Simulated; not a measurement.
The calculation used DFT PBE, scalar-relativistic, plane waves, PAW. All cells share a 420 eV cutoff and Γ-centred k meshes spaced about 0.3 Å⁻¹ or finer (0.25 for metals, 2π included). No spin polarisation.

These are static total energies at zero pressure.

Compare these two cells of Yb2TiZnC2, each relaxed at this level.

1.

```
Yb Ti Zn C
1.0
     3.27644    0.00000    0.00000
    -1.63822    2.83748    0.00000
     0.00000    0.00000   10.51666
Yb Ti Zn C
2 1 1 2
Direct
  0.33333 0.66667 0.24889
  0.66667 0.33333 0.75111
  0.00000 0.00000 0.50000
  0.00000 0.00000 0.00000
  0.33333 0.66667 0.61667
  0.66667 0.33333 0.38333
```

2.

```
Yb Ti Zn C
1.0
     4.93532    0.00000    0.00000
     0.00000    4.93532    0.00000
     0.00000    0.00000    4.09548
Yb Ti Zn C
2 1 1 2
Direct
  0.00000 0.50000 0.50000
  0.50000 0.00000 0.50000
  0.00000 0.00000 0.00000
  0.50000 0.50000 0.00000
  0.00000 0.00000 0.50000
  0.50000 0.50000 0.50000
```

Question: Which form is favoured at zero pressure, and by what margin per atom?

Answer: Cell 1 is lower, by 262 meV/atom. Cell 1 has space group P-3m1 (No. 164), 16.3 Å³/atom and no gap on its mesh; cell 2 has space group P4/mmm (No. 123), 16.6 Å³/atom and no gap. Counting C atoms around Ti, Yb and Zn (those within 1.25 times the shortest such distance or 1.15 times the sum of covalent radii; a plus sign parts nearer from farther groups; the shortest distance is added where it is long for a bond), cell 1 has Yb 3, Ti 6, Zn 6+6 from 4.5 Å and cell 2 has Yb 4, Ti 2, Zn 2. In cell 1, Yb has 3 C at 2.36 Å, 3 Zn at 3.23 Å, 3 Ti at 3.25 Å and 6 Yb at 3.28 Å; Ti is surrounded by 6 C at 2.25 Å, 6 Yb at 3.25 Å and 6 Ti at 3.28 Å; Zn has 6 Yb at 3.23 Å and 6 Zn at 3.28 Å; C is surrounded by 3 Ti at 2.25 Å and 3 Yb at 2.36 Å. In cell 2, Yb has 4 C at 2.47 Å, 4 Ti at 3.21 Å, 4 Zn at 3.21 Å, 4 Yb at 3.49 Å and 2 Yb at 4.10 Å; Ti has 2 C at 2.05 Å and 8 Yb at 3.21 Å; Zn has 2 C at 2.05 Å and 8 Yb at 3.21 Å; C on its first site has 2 Ti at 2.05 Å and 4 Yb at 2.47 Å; 1 more site not described. Both come from trial cells of a structure search.

The 4f shell of Yb is treated without a Hubbard U. Trial moments fell under 0.15 μB along the way in P-3m1 and P4/mmm; another start might hold them. Cell 1 has imaginary phonons (to 29i cm⁻¹ on its k mesh, which matters in a metal), so it may be a saddle point. A kick in its own cell came back all the same. Other cells relaxed within their symmetry can be saddle points.

Wall-clock times, where recorded: PBE single point (2 runs, 6 atoms), 66 s to 2 min each on one thread; PBE cell relaxation (2 runs, 6 atoms), 2.3 to 4.1 min each on one thread; PBE phonon run, 46 min on 3 threads. They ran on Arm Neoverse N1. Launch command of the longest: `dft run input.yaml --threads 3 --pin off --max-ram 7680MiB --backend cpu --events-out ev --progress --plain --runs-dir out`. Each time covers all that its run computed. The hosts were shared with other jobs. The program was a development build.
